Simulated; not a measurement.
**Structures of IrF: which is lowest?**

Plane-wave DFT with scalar-relativistic PAW potentials, cutoff 420 eV, Γ-centred meshes chosen by cell and gap, Gaussian smearing with energies taken to zero width. Every cell was relaxed (cell and atoms) in a run of its own, within the symmetry of its start. Functional: PBE.

Relaxed structures (starts from databases or built by putting these elements on another compound's sites):
A. P6_3/mmc, 4 atoms in the computed cell, a = 3.971 Å, c = 4.698 Å; sites (symmetry × multiplicity) Ir -3m. × 2, F -6m2 × 2; start: built
B. Fm-3m, 2 atoms in the computed cell, a = 4.786 Å; sites (symmetry × multiplicity) Ir m-3m × 4, F m-3m × 4; start: built

**Question.** Rank them by energy. Could pressure change the order?

**Answer.**
```tsv
structure	group	E − E(lowest) (meV/atom)	V (Å³/atom)	gap on mesh (eV)
A	P6_3/mmc	0.0	16.04	0.00
B	Fm-3m	375	13.70	0.00
```

A is lowest, 375 meV/atom under B. B is denser by 2.34 Å³/atom, so pressure favours it: ΔE/ΔV, with ΔE in eV and 1 eV/Å³ = 160.2 GPa, gives about 26 GPa for equal enthalpy if both cells were rigid; at such pressures compression changes ΔV much, so this is a scale only. Other structures may lie lower than all of these, and vibrations aren't counted.

Spin-orbit coupling is left out, which matters for the bands of heavy elements. Spin polarisation was left out, and a magnetic state may lie lower.

Timing: of two timed runs behind this (PBE cell relaxation; inputs of 2 to 4 atoms), the shorter took 22 s of wall time and the longer 41 s, on one thread of Intel Xeon 6975P-C (Granite Rapids). Launch command: `dft run input.yaml --threads 1 --pin off --max-ram 2560MiB --backend cpu --events-out ev --progress --plain --runs-dir out`. The hosts were shared, and the program was a development build.
